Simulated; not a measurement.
Polymorphs of SnGe2P2

All numbers below come from DFT PBE, scalar-relativistic, plane waves, PAW. Settings: cutoff 420 eV, Γ-centred meshes spaced at most about 0.3 Å⁻¹, and about 0.25 Å⁻¹ or finer for metals (2π included), Gaussian smearing. No spin polarisation.

The zero of energy is the elements' standard structures at the same level; no fitted shifts are applied. The references include grey tin and black phosphorus.

These are static total energies at zero pressure. Only the structures computed here compete, so a lower one can exist. No dispersion correction is applied, so the spacing and binding between layers, chains or molecules are poorly described (P4/mmm), and this can change margins and order among such cells. The zero gap of P-3m1, I4/mmm at 22.1 Å³/atom, P4/mmm, I4/mmm at 29.9 Å³/atom may come from the functional, which often closes small gaps. The reference form of P is held partly by dispersion forces, which this level lacks.

Invented guesses were relaxed alike, and ends that match in structure were merged. ΔE counts from the first row. Coordination counts P atoms around Ge and Sn (those within 1.25 times the shortest such distance or 1.15 times the sum of covalent radii, 1.27 where that leaves under three; the shortest distance is added where it exceeds 1.18 times the sum of covalent radii; a slash parts the counts of unlike sites). The ends were matched against large subsets of the Crystallography Open Database and the Materials Project, so a missing match doesn't prove that a structure is unreported.

```csv
#,reached from,type and space group,atoms,Å³/atom,coordination,ΔE (meV/atom),gap on mesh (eV),in databases
1,EuCo2As2 type (I4/mmm),I4/mmm (No. 139),5,20.1,"Sn 8 from 3.2 Å, Ge 4",0,0.00,no match
2,MgZn2Sb2 type (P-3m1),P-3m1 (No. 164),5,22.5,"Sn 6 from 3.0 Å, Ge 4",34,0.00,no match
3,TlCo2Se2 type (I4/mmm),"ThCr2Si2, I4/mmm (No. 139)",5,22.1,"Sn 8 from 3.4 Å, Ge 4",132,0.00,no match
4,random cell,P4/mmm (No. 123),5,23.4,"Sn 8, Ge 1",356,0.00,no match
5,random cell,I4/mmm (No. 139),5,29.9,"Sn 8 from 3.7 Å, Ge 2",625,0.00,no match
6,random cell,P4_2/mmc (No. 131),10,24.8,"Sn 8 from 3.5 Å, Ge 2/8 from 3.5 Å",719,0.00,no match
```

The lowest: Space group I4/mmm (No. 139), tetragonal, a = 4.823 Å, c = 8.629 Å. Around Sn lie 2 Ge at 3.02 Å and 8 P at 3.24 Å; Ge is surrounded by 4 P at 2.56 Å, 1 Ge at 2.60 Å and 1 Sn at 3.02 Å; P is surrounded by 4 Ge at 2.56 Å and 4 Sn at 3.24 Å. Its energy over the elements is +0.22 eV/atom. The separate elements lie lower, so it is unstable against them. An observed structure of this formula, if there is one, may be missing.

```cif
data_structure
_symmetry_space_group_name_H-M 'P 1'
_symmetry_Int_Tables_number 1
_cell_length_a 5.4993
_cell_length_b 5.4993
_cell_length_c 5.4993
_cell_angle_alpha 127.988
_cell_angle_beta 127.988
_cell_angle_gamma 76.645
_cell_volume 100.34
loop_
_atom_site_label
_atom_site_type_symbol
_atom_site_fract_x
_atom_site_fract_y
_atom_site_fract_z
_atom_site_occupancy
Sn1 Sn 0.00000 0.00000 0.00000 1
Ge1 Ge 0.34957 0.34957 0.00000 1
Ge2 Ge 0.65043 0.65043 0.00000 1
P1 P 0.75000 0.25000 0.50000 1
P2 P 0.25000 0.75000 0.50000 1
```

The second: Space group P-3m1 (No. 164), trigonal, a = 4.264 Å, c = 7.140 Å. Sn has 6 P at 3.02 Å and 6 Ge at 3.58 Å; around Ge lie 3 P at 2.60 Å, 1 P at 2.79 Å, 3 Ge at 3.13 Å and 3 Sn at 3.58 Å; P is surrounded by 3 Ge at 2.60 Å, 1 Ge at 2.79 Å and 3 Sn at 3.02 Å. The shortest distance is 2.56 Å (Ge–P) in the first and 2.60 Å (Ge–P) in the second. The first holds Ge–Ge pairs (shortest 2.60 Å); in the second the shortest Ge–Ge distance is 3.13 Å. Cells relaxed within their symmetry can be saddle points. Some structure types and database cells were kept out of the candidates from the start, so a known form may be missing.
